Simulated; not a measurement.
Computed with DFT PBE, scalar-relativistic, plane waves, PAW. All cells share a 420 eV cutoff and Γ-centred k meshes spaced about 0.3 Å⁻¹ or finer (0.25 for metals, 2π included). Collinear spin in cells that started with moments and kept them past the coarse steps, no spin elsewhere.

These are static total energies at zero pressure. All come from trial cells, and lower structures may exist.

Task: Which of these relaxed structures of CrC5 is the lowest in energy?
1.

```xyz
12
Lattice="2.4949 0.0000 0.0000 -1.2475 2.1607 0.0000 0.0000 0.0000 22.5449" Properties=species:S:1:pos:R:3 pbc="T T T"
Cr    1.2475    0.7202   12.3087
Cr    0.0000    1.4405   10.2362
C     0.0000    0.0000   18.3470
C     1.2475    0.7202   18.3467
C     0.0000    1.4405    0.0002
C     1.2475    0.7202   22.5446
C     0.0000    0.0000    4.1979
C     0.0000    1.4405    4.1982
C     0.0000    0.0000   14.2806
C     0.0000    1.4405   14.2708
C     0.0000    0.0000    8.2643
C     1.2475    0.7202    8.2741
```

2.

```xyz
12
Lattice="2.4949 0.0000 0.0000 -1.2474 2.1606 0.0000 0.0000 0.0000 21.1707" Properties=species:S:1:pos:R:3 pbc="T T T"
Cr    0.0000    0.0000   18.7250
Cr    0.0000    0.0000    2.4458
C     1.2474    0.7202    8.4086
C     0.0000    1.4404    8.4086
C     0.0000    1.4404   12.7622
C     1.2474    0.7202   12.7622
C     0.0000    1.4404   16.7803
C     1.2474    0.7202   16.7803
C     0.0000    1.4404    0.0000
C     1.2474    0.7202    0.0000
C     1.2474    0.7202    4.3904
C     0.0000    1.4404    4.3904
```

3.

```xyz
6
Lattice="4.6859 0.0000 0.0000 -2.3430 4.0581 0.0000 0.0000 0.0000 3.0167" Properties=species:S:1:pos:R:3 pbc="T T T"
Cr    0.0000    0.0000    0.0000
C     0.0000    2.7054    0.0000
C     1.8269    0.0000    0.0000
C     2.3430    1.3527    0.0000
C     1.4295    2.4759    0.0000
C    -0.9135    1.5822    0.0000
```

Result: 1. It has space group P-3m1 (No. 164); the next, 2, with space group P6/mmm (No. 191), lies 218 meV/atom higher. Largest moments: 1 0.5 μB, 2 0.0 μB, 3 0.0 μB. Counting C atoms around Cr (those within 1.25 times the shortest such distance or 1.15 times the sum of covalent radii, 1.27 where that leaves under three; a plus sign parts nearer from farther groups), the lowest has Cr 6 and the next has Cr 6+6. The lowest and the next both hold C–C nets. Even the lowest lies +0.24 eV/atom against the elements.

No dispersion correction is applied, so the spacing and binding between layers, chains or molecules are poorly described (P-3m1, P6/mmm), and this can change margins and order among such cells. Another magnetic order may lie lower. With atoms moved at random, P-3m1 (by 89 meV/atom) fell into a lower structure. Without a clear test, and held by symmetry: P6/mmm and P-62m. Some types were kept out of the candidates beforehand, so the set may lack a known form.

Timing: 6 of the runs behind this (PBE cell relaxation; inputs of 6 to 12 atoms) took 13 s to 5.3 min of wall time each (median 2.6 min), on one thread of Intel Xeon 6975P-C (Granite Rapids). Launch command: `dft run input.yaml --threads 1 --pin off --max-ram 2560MiB --backend cpu --events-out ev --progress --plain --runs-dir out`. The hosts were shared with other jobs. The program was a development build.
